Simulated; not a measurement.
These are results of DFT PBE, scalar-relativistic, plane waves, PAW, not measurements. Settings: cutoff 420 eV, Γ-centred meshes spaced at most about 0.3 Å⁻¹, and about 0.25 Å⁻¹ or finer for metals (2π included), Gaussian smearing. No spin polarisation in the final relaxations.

Formation energies are uncorrected and refer to the elements' standard structures at the same level.

A relaxed structure of AlPt has 16.94 Å³/atom, −0.60 eV/atom against the elements, no gap on its mesh:

Space group Fm-3m (No. 225). a = 5.137 Å, b = 5.137 Å, c = 5.137 Å, α = 90.00°, β = 90.00°, γ = 90.00°
```json
{"atom": "Al", "site": "4b", "symmetry": "m-3m", "x": "0.5000", "y": "0.0000", "z": "0.0000"}
{"atom": "Pt", "site": "4a", "symmetry": "m-3m", "x": "0.0000", "y": "0.0000", "z": "0.0000"}
```

Task: Pd takes the place of Pt on the same sites, and the cell is relaxed. What changes?

Result: AlPd has a = 5.130 Å: 16.87 Å³/atom, −0.42 eV/atom against the elements, no gap on its mesh. The volume per atom changes by -0.4 % and the formation energy by +0.18 eV/atom (from unrounded values). Covalent radii: Pt 1.36 Å, Pd 1.39 Å; electronegativities 2.28 and 2.20. Around Al lie 6 Pd at 2.56 Å; around Pd lie 6 Al at 2.56 Å.

```
CELL_PARAMETERS angstrom
0.00000 2.56495 2.56495
2.56495 0.00000 2.56495
2.56495 2.56495 0.00000
ATOMIC_POSITIONS crystal
Al 0.50000 0.50000 0.50000
Pd 0.00000 0.00000 0.00000
```

The two cells were relaxed from separate starts that ended on the same group and sites; neither need be the stable form of its compound. Spin–orbit coupling, which can matter for Pt, is left out. Cells relaxed within their symmetry can be saddle points.

Of two of the runs behind this (PBE cell relaxation; inputs of 2 atoms), the shorter needed 5.7 s of wall time and the longer 11 s, on one thread of Intel Xeon 6975P-C (Granite Rapids) or Intel Xeon Platinum 8375C (Ice Lake). Launch command: `dft run input.yaml --threads 1 --pin off --max-ram 2560MiB --backend cpu --events-out ev --progress --plain --runs-dir out`. The hosts were shared, and the program was a development build.
